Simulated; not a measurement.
**CdCoCl₄: which spin order is lowest?**

All numbers below come from DFT PBE, scalar-relativistic, plane waves, PAW. Cutoff 420 eV, Γ-centred meshes of about 0.25 Å⁻¹ or finer for metals and 0.3 Å⁻¹ for insulators (2π included), Gaussian smearing. Collinear spin where magnetic atoms keep a moment.

The cell below was relaxed from parallel moments. Cell and atoms were then relaxed again from each of the other starts listed; signs follow the order of the atoms, and wave vectors are in units of this cell's reciprocal vectors.

```
CELL_PARAMETERS angstrom
4.29927 -4.26450 0.00000
4.29927 4.26450 0.00000
0.00000 0.00000 3.80523
ATOMIC_POSITIONS crystal
Cd 0.00000 0.00000 0.00000
Co 0.50000 0.50000 0.50000
Cl 0.21006 0.78994 0.50000
Cl 0.78994 0.21006 0.50000
Cl 0.31868 0.31868 0.00000
Cl 0.68132 0.68132 0.00000
```

A. cell doubled with wave vector (0, 0, ½), moments reversed in the second half
B. no spin polarisation
C. parallel moments

Question: Rank the orders by energy.

Answer: A (opposed moments up to 2.5 μB) is level with C within the noise.

```
start      ends with  ΔE (meV/atom)  largest site moment (μB)  net moment (μB/atom)  V (Å³/atom)  gap on mesh (eV)  group
    A        opposed              0                      2.50                  0.00        23.25              0.65   Cmmm
    C  ferromagnetic              1                      2.51                  0.50        23.26              0.39   Cmmm
    B     no moments            127                      0.00                  0.00        22.08              0.00   Cmmm
```

Only these collinear orders were computed (1 further start didn't finish or ended in doubt).

The k mesh leaves some 4 meV/atom of noise in the energy of each metallic cell. No Hubbard U is applied to the 3d shell of Co.

Cost: 3 of the runs behind this (PBE cell relaxation; inputs of 6 to 12 atoms) took 5.3 to 8.5 min of wall time each, on one thread of Arm Neoverse V1. Launch command: `dft run input.yaml --threads 1 --pin off --max-ram 2560MiB --backend cpu --events-out ev --progress --plain --runs-dir out`. The hosts were shared, so the times are rough. The program was a development build.
